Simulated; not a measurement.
## Relaxation: CrHgF$_{6}$

input.yaml:

```yaml
crystal:
  lattice:
    - [5.062, 0.0, 0.0]
    - [-2.528416, -4.384012, 0.0]
    - [0.0, 0.0, 20.68926553]
  atoms:
    - { symbol: F, position: [0.357111, 0.929062, 0.58735401] }
    - { symbol: F, position: [0.667928, 0.631, 0.58915893] }
    - { symbol: F, position: [0.064899, 0.322659, 0.58753884] }
    - { symbol: F, position: [0.029734, 0.649071, 0.45837021] }
    - { symbol: F, position: [0.723122, 0.967468, 0.45784404] }
    - { symbol: F, position: [0.337285, 0.264933, 0.45848803] }
    - { symbol: Cr, position: [0.023712, 0.958296, 0.41084107] }
    - { symbol: Hg, position: [0.695663, 0.288568, 0.52331435] }
kpoints:
  mp_grid: { grid: [4, 4, 1], shift: [0.0, 0.0, 0.0] }
magnetization:
  spin_polarized: true
scf:
  occupations: { method: cold, width: 0.2921 }
  lower_state_search: "off"
hamiltonian:
  pseudopotentials: { kind: paw }
  xc: lda
efield:
  axis: 3
  dipole_correction: true
basis:
  ecutwfc: 420
  fft_grid_basis: typed
relax:
  max_steps: 80
  f_tol: 0.03
output:
  forces: true
  stress: true
  eigenvalues: true
  populations: true
  elf: true
  write_potential: true
  volumetric_format: npy
  dos:
    e_range: [-12, 8]
    de: 0.05
    projected: { site_lists: { Cr: [Cr], F: [F], Hg: [Hg] } }
    method: { smearing: { sigma: 0.1, scheme: gaussian } }
  write_potential_components: true
  bader: false
checkpoint:
  read: saved_state
```

The command:

```bash
dft run input.yaml --threads 2 --pin off --max-ram 4096MiB --backend cpu --events-out ev --progress --plain --runs-dir out
```

Origin of the cell: a slab in vacuum, so it need not be a known compound.

The saved state is a converged single point of the same cell. Its moments changed on the way.

Steps:

| step | ΔF (meV/atom) | max force component (eV/Å) | SCF iterations | step was |
| --- | --- | --- | --- | --- |
| 1 | 0.0 | 4.333 | 21 | accepted |
| 2 | -177.6 | 3.397 | 9 | accepted |
| 3 | -323.5 | 2.025 | 14 | accepted |
| 4 | -452.9 | 1.552 | 10 | accepted |
| 5 | -548.6 | 1.780 | 11 | accepted |
| 6 | -630.9 | 2.331 | 12 | accepted |
| 7 | -745.7 | 2.857 | 11 | accepted |
| 8 | -918.5 | 3.239 | 9 | accepted |
| 9 | -1073.4 | 1.636 | 9 | accepted |
| 10 | -1134.5 | 0.743 | 7 | accepted |
| 11 | -1157.4 | 1.332 | 8 | accepted |
| 12 | -1171.5 | 0.782 | 8 | accepted |
| 13 | -1170.2 | 1.230 | 8 | rejected |
| 14 | -1175.0 | 0.185 | 12 | accepted |
| 15 | -1174.4 | 0.621 | 9 | rejected |
| 16 | -1175.3 | 0.004 | 11 | accepted |

The starting structure.

Space group P1 (No. 1); the run's cell has a = 5.062 Å, b = 5.061 Å, c = 20.689 Å, α = 90.00°, β = 90.00°, γ = 119.97°. Shortest distances: Cr–F 1.83 Å, F–Hg 2.17 Å, F–F 2.64 Å.

After:

Space group P1 (No. 1); the run's cell has a = 5.062 Å, b = 5.061 Å, c = 20.689 Å, α = 90.00°, β = 90.00°, γ = 119.97°. Shortest distances: Cr–F 1.75 Å, F–Hg 2.17 Å, F–F 2.49 Å, Cr–Hg 3.07 Å.

```yaml
crystal:
  lattice:
    - [5.06200, 0.00000, 0.00000]
    - [-2.52842, -4.38401, 0.00000]
    - [0.00000, 0.00000, 20.68927]
  atoms:
    - { symbol: F, position: [0.26151, 0.87409, 0.55541] }
    - { symbol: F, position: [0.71205, 0.72724, 0.55560] }
    - { symbol: F, position: [0.11367, 0.27597, 0.55586] }
    - { symbol: F, position: [0.95021, 0.63280, 0.45462] }
    - { symbol: F, position: [0.78062, 0.03900, 0.45486] }
    - { symbol: F, position: [0.35629, 0.20927, 0.45487] }
    - { symbol: Cr, position: [0.02922, 0.95971, 0.49819] }
    - { symbol: Hg, position: [0.69587, 0.29298, 0.54350] }
```

```yaml
Free_energy_lowered_by: 1175.3 meV/atom
Final_pressure: 0.86 GPa
Relaxation_steps_listed: 16
Site_moments_at_the_end_small_spheres_which_read_low: Cr7 +1.5 μB
Total_moment: 2.00 μB
```

Caveats: no spin-orbit coupling, though heavy elements are present; stress and pressure are means over slab and vacuum; the SCF threshold is looser than advised for a stress; the exchange-correlation potential is rough where the density is thin; the k mesh is coarse if the cell is a metal; the magnetic state was chosen at the start cell and may not be the lowest after relaxing; wide smearing.

The run took 2.8 min on 2 threads of AMD EPYC 9R45 96-Core Processor (Zen 5), with other jobs on the host, peak memory 0.9 GiB, from a saved density.
